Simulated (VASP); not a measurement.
# TlCl (R-3m) in VASP: a series of runs

One crystal, TlCl, is run at these levels: r2SCAN; tasks: single point.

Program: VASP 6.6.1. These are calculated values, not measurements. Logs are shortened: lines on timing, memory, paths and dates and some standing lists are left out, and cuts for length are marked.

## 1. The cell of the first run

Symmetry: R-3m, No. 166, trigonal system. Conventional cell: a = 4.549 Å, b = 4.549 Å, c = 11.024 Å, α = 90.00°, β = 90.00°, γ = 120.00°. Tl (site symmetry -3m) is surrounded by 6 Cl at 3.21 Å. Cl (site symmetry -3m) is surrounded by 6 Tl at 3.21 Å.

The cell was built by a generator and needn't be a form met in nature.

## 2. Single point, r2SCAN (shear_111 strain -1.1%)

File POSCAR:

```
TlCl
1.0
   -0.0227289161      3.1936271370      3.1936271370
    3.1936271370     -0.0227289161      3.1936271370
    3.1936271370      3.1936271370     -0.0227289161
Tl Cl
1 1
Direct
    0.0000000000      0.0000000000      0.0000000000
    0.5000000000      0.5000000000      0.5000000000
```

File INCAR.step1:

```
ALGO = Normal
EDIFF = 1E-4
ENCUT = 520
GGA = PE
ISMEAR = 0
LASPH = True
LCHARG = False
LREAL = False
LWAVE = True
NBANDS = 17
NELM = 100
PREC = Accurate
SIGMA = 0.01
```

File INCAR.step2:

```
ALGO = Normal
EDIFF = 1E-6
ENCUT = 520
ISIF = 2
ISMEAR = 0
ISTART = 1
LASPH = True
LCHARG = False
LMIXTAU = True
LREAL = False
LWAVE = False
METAGGA = R2SCAN
NBANDS = 17
NELM = 100
PREC = Accurate
SIGMA = 0.01
```

File KPOINTS:

```
k-points
0
Gamma
  8 8 8
```

Potentials or basis: VASP PAW PBE potentials, release 64 (Tl_d, Cl).

Started as:

```bash
$ cat potpaw_PBE.64/Tl_d/POTCAR potpaw_PBE.64/Cl/POTCAR > POTCAR
$ cp INCAR.step1 INCAR
$ mpirun -np 1 vasp_std > vasp.out
$ cp INCAR.step2 INCAR
$ mpirun -np 1 vasp_std > vasp.out
```

OUTCAR:

```text
EDIFF = 1E-6
   ENCUT = 520
   ISIF = 2
   ISMEAR = 0
   ISTART = 1
   LASPH = True
   LREAL = False
   METAGGA = R2SCAN
   NELM = 100
   PREC = Accurate

 ion  position               nearest neighbor table
   1  0.000  0.000  0.000-   2 3.21   2 3.21   2 3.21   2 3.21   2 3.21   2 3.21
   2  0.500  0.500  0.500-   1 3.21   1 3.21   1 3.21   1 3.21   1 3.21   1 3.21

  LATTYP: Found a trigonal (rhomboedric) cell.
 ALAT       =     4.5165280010
 COS(alpha) =     0.4928705579

  Lattice vectors:

 A1 = (  -0.0227289161,   3.1936271370,   3.1936271370)
 A2 = (   3.1936271370,  -0.0227289161,   3.1936271370)
 A3 = (   3.1936271370,   3.1936271370,  -0.0227289161)

Analysis of symmetry for initial positions (statically):
=====================================================================
 Subroutine PRICEL returns:
 Original cell was already a primitive cell.

 Routine SETGRP: Setting up the symmetry group for a
 trigonal (rhombohedral) supercell.

 Subroutine GETGRP returns: Found 12 space group operations
 (whereof 12 operations were pure point group operations)
 out of a pool of 12 trial point group operations.

The static configuration has the point symmetry D_3d.

Analysis of symmetry for dynamics (positions and initial velocities):
=====================================================================
 Subroutine PRICEL returns:
 Original cell was already a primitive cell.

 Routine SETGRP: Setting up the symmetry group for a
 trigonal (rhombohedral) supercell.

 Subroutine GETGRP returns: Found 12 space group operations
 (whereof 12 operations were pure point group operations)
 out of a pool of 12 trial point group operations.

The dynamic configuration has the point symmetry D_3d.

 Subroutine INISYM returns: Found 12 space group operations
 (whereof 12 operations are pure point group operations),
 and found     1 'primitive' translations

----------------------------------------------------------------------------------------

                                     Primitive cell

  volume of cell :      65.8407

  direct lattice vectors                    reciprocal lattice vectors
    -0.022728916  3.193627137  3.193627137    -0.154900265  0.156010586  0.156010586
     3.193627137 -0.022728916  3.193627137     0.156010586 -0.154900265  0.156010586
     3.193627137  3.193627137 -0.022728916     0.156010586  0.156010586 -0.154900265

  length of vectors
     4.516528001  4.516528001  4.516528001     0.269578742  0.269578742  0.269578742

  position of ions in fractional coordinates (direct lattice)
     0.000000000  0.000000000  0.000000000
     0.500000000  0.500000000  0.500000000

  ion indices of the primitive-cell ions
   primitive index   ion index
                 1           1
                 2           2

----------------------------------------------------------------------------------------

 KPOINTS: k-points

Automatic generation of k-mesh.
 Grid dimensions read from file:
 generate k-points for:    8    8    8

 Generating k-lattice:

  Cartesian coordinates                     Fractional coordinates (reciprocal lattice)
    -0.019362533  0.019501323  0.019501323     0.125000000  0.000000000  0.000000000
     0.019501323 -0.019362533  0.019501323     0.000000000  0.125000000  0.000000000
     0.019501323  0.019501323 -0.019362533     0.000000000  0.000000000  0.125000000

  Length of vectors
     0.033697343  0.033697343  0.033697343

  Shift w.r.t. Gamma in fractional coordinates (k-lattice)
     0.000000000  0.000000000  0.000000000

 Subroutine IBZKPT returns following result:
 ===========================================

 Found     65 irreducible k-points:

 Following reciprocal coordinates:
            Coordinates               Weight
  0.000000  0.000000  0.000000      1.000000
  0.125000  0.000000 -0.000000      6.000000
  0.250000  0.000000 -0.000000      6.000000
  0.375000  0.000000 -0.000000      6.000000
  0.500000  0.000000 -0.000000      3.000000
  0.125000  0.125000  0.000000      6.000000
[... 16 lines left out ...]
  0.250000  0.125000  0.125000      6.000000
  0.375000  0.125000  0.125000      6.000000
 [... further k-points ...]
   k-points           NKPTS =     65   k-points in BZ     NKDIM =     65   number of bands    NBANDS=     17
   number of dos      NEDOS =    301   number of ions     NIONS =      2
   total plane-waves  NPLWV =  46656
   dimension x,y,z NGX =    36 NGY =   36 NGZ =   36
   dimension x,y,z NGXF=    72 NGYF=   72 NGZF=   72
   ions per type =               1   1
   NGX,Y,Z   is equivalent  to a cutoff of  13.25, 13.25, 13.25 a.u.
   NGXF,Y,Z  is equivalent  to a cutoff of  26.50, 26.50, 26.50 a.u.
 SYSTEM =  unknown system
   PREC   = accura    normal or accurate (medium, high low for compatibility)
   ISTART =      1    job   : 0-new  1-cont  2-samecut
   ICHARG =      0    charge: 1-file 2-atom 10-const
   ISPIN  =      1    spin polarized calculation?
   LNONCOLLINEAR =      F non collinear calculations
   LSORBIT =      F    spin-orbit coupling
   LASPH  =      T    aspherical Exc in radial PAW
   ENCUT  =  520.0 eV  38.22 Ry    6.18 a.u.   8.40  8.40  8.40*2*pi/ulx,y,z
   NELM   =    100;   NELMIN=  2; NELMDL=  0     # of ELM steps
   EDIFF  = 0.1E-05   stopping-criterion for ELM
   LREAL  =      F    real-space projection
   EDIFFG = 0.1E-04   stopping-criterion for IOM
   NSW    =      0    number of steps for IOM
   IBRION =     -1    ionic relax: 0-MD 1-quasi-New 2-CG
   NFREE  =      0    steps in history (QN), initial steepest desc. (CG)
   ISIF   =      2    stress and relaxation
   ISYM   =      2    0-nonsym 1-usesym 2-fastsym
   POTIM  = 0.5000    time-step for ionic-motion
   TEBEG  =    0.0;   TEEND  =   0.0 temperature during run
   PSTRESS=    0.0 pullay stress
   NELECT =      20.0000    total number of electrons
   NUPDOWN=      -1.0000    fix difference up-down
   EMIN   =  10.00;   EMAX   =-10.00  energy-range for DOS
   EFERMI =   0.00;   METHOD = LEGACY
   ISMEAR =     0;   SIGMA  =   0.01  broadening in eV -4-tet -1-fermi 0-gaus
   EFERMI_NEDOS =   21; number of points for ismear=-14 and -15
   IALGO  =     38    algorithm
   IMIX   =      4    mixing-type and parameters
     AMIX     =   0.40;   BMIX     =  1.00
     AMIX_MAG =   1.60;   BMIX_MAG =  1.00
  volume/ion in A,a.u.               =      32.92       222.16
  Fermi-wavevector in a.u.,A,eV,Ry     =   1.100492  2.079628 16.477769  1.211082
  Thomas-Fermi vector in A             =   2.236904
   LORBIT       =      0    0 simple, 1 ext, 2 COOP (PROOUT), +10 PAW based schemes
   METAGGA = R2SCAN    functional components
   LHFCALC =     F    Hartree Fock is set to
   AEXX    =    0.0000 exact exchange contribution
   IVDW    =     0    specifies the selected vdW correction
   LEPSILON=     F    determine dielectric tensor
   LRPA    =     F    only Hartree local field effects (RPA)
 non-spin polarized calculation
 Gauss-broadening in eV      SIGMA  =   0.01
  energy-cutoff  :      520.00
  volume of cell :       65.84
 maximum number of plane-waves:      1807
 NGX is ok and might be reduce to    36
   NGX = 17   NGY = 17   NGZ = 17

 number of electron      19.9999999 magnetization

 Free energy of the ion-electron system (eV)
  ---------------------------------------------------
  ext. energy  EPLUGINS =         0.00000000
  ---------------------------------------------------
  free energy    TOTEN  =       -61.53858086 eV

  energy without entropy =      -61.53858086  energy(sigma->0) =      -61.53858086

 E-fermi :   1.5666     XC(G=0):  -8.7587

 val. band max:        1.4578838455   @ k =   0.5000   0.0000  -0.0000
 cond. band min:       4.1087281084   @ k =   0.5000   0.5000   0.5000
 fundamental gap:      2.6508442628
 Fermi energy:         1.5665941111

 k-point     1 :       0.0000    0.0000    0.0000
  band No.  band energies     occupation
      1     -13.1249      2.00000
      2      -8.6766      2.00000
      3      -8.6763      2.00000
      4      -8.6763      2.00000
      5      -8.6442      2.00000
      6      -8.6442      2.00000
[... 9 lines left out ...]
     16      10.9352      0.00000
     17      11.6168      0.00000

 k-point     2 :       0.1250    0.0000   -0.0000
  band No.  band energies     occupation
      1     -13.1007      2.00000
      2      -8.6764      2.00000
      3      -8.6738      2.00000
      4      -8.6728      2.00000
      5      -8.6481      2.00000
      6      -8.6474      2.00000
[... 9 lines left out ...]
     16      11.2469      0.00000
     17      12.7219      0.00000

 k-point     3 :       0.2500    0.0000   -0.0000
  band No.  band energies     occupation
      1     -13.0413      2.00000
      2      -8.6790      2.00000
      3      -8.6781      2.00000
      4      -8.6744      2.00000
      5      -8.6458      2.00000
      6      -8.6439      2.00000
[... 9 lines left out ...]
     16      11.9812      0.00000
     17      14.2826      0.00000

 k-point     4 :       0.3750    0.0000   -0.0000
  band No.  band energies     occupation
      1     -12.9803      2.00000
      2      -8.6924      2.00000
      3      -8.6889      2.00000
      4      -8.6781      2.00000
      5      -8.6332      2.00000
      6      -8.6320      2.00000
[... 9 lines left out ...]
     16      13.0302      0.00000
     17      14.2335      0.00000
[... 343 lines left out ...]
      1     -13.1001      2.00000
      2      -8.6768      2.00000
      3      -8.6719      2.00000
      4      -8.6719      2.00000
      5      -8.6489      2.00000
      6      -8.6489      2.00000
[... 9 lines left out ...]
     16      11.1479      0.00000
     17      12.7174      0.00000

 k-point    23 :       0.2500    0.1250    0.1250
  band No.  band energies     occupation
      1     -13.0655      2.00000
      2      -8.6773      2.00000
      3      -8.6690      2.00000
      4      -8.6675      2.00000
      5      -8.6625      2.00000
      6      -8.6387      2.00000
[... 9 lines left out ...]
     16      11.8334      0.00000
     17      13.1195      0.00000

 k-point    24 :       0.3750    0.1250    0.1250
  band No.  band energies     occupation
      1     -13.0095      2.00000
      2      -8.6816      2.00000
      3      -8.6758      2.00000
      4      -8.6729      2.00000
      5      -8.6499      2.00000
      6      -8.6260      2.00000
[... 9 lines left out ...]
     16      12.9673      0.00000
     17      14.1320      0.00000

 [... further k-points ...]

------------------------ aborting loop because EDIFF is reached ----------------------------------------

  FORCE on cell =-STRESS in cart. coord.  units (eV):
  Direction    XX          YY          ZZ          XY          YZ          ZX
  --------------------------------------------------------------------------------------
  -------------------------------------------------------------------------------------
  Total        0.0847942      0.0847942      0.0847942      0.0070553      0.0070553      0.0070553
  in kB        2.0633950      2.0633950      2.0633950      0.1716851      0.1716851      0.1716851
  external PRESSURE =       2.0633950 kB  Pullay stress =       0.0000000 kB

 VOLUME and BASIS-vectors are now :
 -----------------------------------------------------------------------------
  energy-cutoff  :      520.00
  volume of cell :       65.84
      direct lattice vectors                 reciprocal lattice vectors
    -0.022728916  3.193627137  3.193627137    -0.154900265  0.156010586  0.156010586
     3.193627137 -0.022728916  3.193627137     0.156010586 -0.154900265  0.156010586
     3.193627137  3.193627137 -0.022728916     0.156010586  0.156010586 -0.154900265

 POSITION                                       TOTAL-FORCE (eV/Angst)
 -----------------------------------------------------------------------------------
      0.00000      0.00000      0.00000         0.000000     -0.000000      0.000000
      3.18226      3.18226      3.18226        -0.000000      0.000000     -0.000000
 -----------------------------------------------------------------------------------
    total drift:                                0.000000      0.000000      0.000000

  FREE ENERGIE OF THE ION-ELECTRON SYSTEM (eV)
  ---------------------------------------------------
  free  energy   TOTEN  =       -61.5385808618 eV

  energy  without entropy=      -61.5385808618  energy(sigma->0) =      -61.53858086
```

Run time: 2.7 min. Hardware: 1 thread of Intel Xeon Platinum 8488C (Sapphire Rapids), shared host; peak memory 0.26 GiB.

What came out:

| Item | Value |
| --- | --- |
| Free energy | -61.5386 eV |
| Pressure | 0.2 GPa |
| Band gap on the k mesh | 2.65 eV, indirect (least direct gap 2.67 eV) |

Caveat: the PAW data sets were made with another functional, which shifts forces and pressure a little; spin-orbit coupling is left out, which as a rule narrows the gap of such compounds by several tenths of an eV.

## 3. Single point, r2SCAN (biaxial_xy strain -2.0%)

File POSCAR:

```
TlCl
1.0
    0.0000000000      3.1526722032      3.2163560531
    3.1526722032      0.0000000000      3.2163560531
    3.1526722032      3.1526722032      0.0000000000
Tl Cl
1 1
Direct
    0.0000000000      0.0000000000      0.0000000000
    0.5000000000      0.5000000000      0.5000000000
```

File INCAR.step1:

```
SYSTEM = TlCl
ALGO = Normal ; EDIFF = 1E-4
ENCUT = 520 ; GGA = PE
ISMEAR = 0 ; LASPH = .True.
LCHARG = .False. ; LREAL = .False.
LWAVE = .True. ; NBANDS = 17
NELM = 100 ; PREC = Accurate
SIGMA = 0.01
```

File INCAR.step2:

```
SYSTEM = TlCl
ALGO = Normal ; EDIFF = 1E-6
ENCUT = 520 ; ISIF = 2
ISMEAR = 0 ; ISTART = 1
LASPH = .True. ; LCHARG = .False.
LMIXTAU = .True. ; LREAL = .False.
LWAVE = .False. ; METAGGA = R2SCAN
NBANDS = 17 ; NELM = 100
PREC = Accurate ; SIGMA = 0.01
```

File KPOINTS:

```
k-points
0
Gamma
  8 8 8
  0 0 0
```

Potentials or basis: VASP PAW PBE potentials, release 64 (Tl_d, Cl).

Started as:

```bash
$ cat potpaw_PBE.64/Tl_d/POTCAR potpaw_PBE.64/Cl/POTCAR > POTCAR
$ cp INCAR.step1 INCAR
$ mpirun -np 1 vasp_std > vasp.out
$ cp INCAR.step2 INCAR
$ mpirun -np 1 vasp_std > vasp.out
```

Wall time 2.6 min (1 thread of Intel Xeon Platinum 8488C (Sapphire Rapids), shared host); peak memory 0.25 GiB.

It converged, with:

| Quantity | Value |
| --- | --- |
| Free energy | -61.5285 eV |
| Pressure | 1.0 GPa |
| Band gap on the k mesh | 2.56 eV, direct |

Stress tensor (GPa, compression positive):
```
1.29 0.00 0.00
0.00 1.29 0.00
0.00 0.00 0.35
```

Levels at points of the mesh, in eV from the valence-band top:
```tsv
k point	band 7	band 8	band 9	band 10	band 11	band 12	band 13	band 14
(0.00, 0.00, 0.00)	-4.07	-2.22	-2.22	-2.15	7.29	7.58	7.58	9.27
(0.50, 0.00, 0.00)	-5.37	-2.02	-2.00	0.00	2.56	5.05	5.17	9.74
(0.50, 0.50, 0.00)	-3.58	-3.46	-2.67	-2.67	5.20	6.67	6.84	6.84
(0.50, 0.00, 0.50)	-3.58	-3.50	-2.73	-2.63	5.41	6.59	6.59	6.83
```

Caveat: the PAW data sets were made with another functional, which shifts forces and pressure a little; spin-orbit coupling is left out, which as a rule narrows the gap of such compounds by several tenths of an eV.
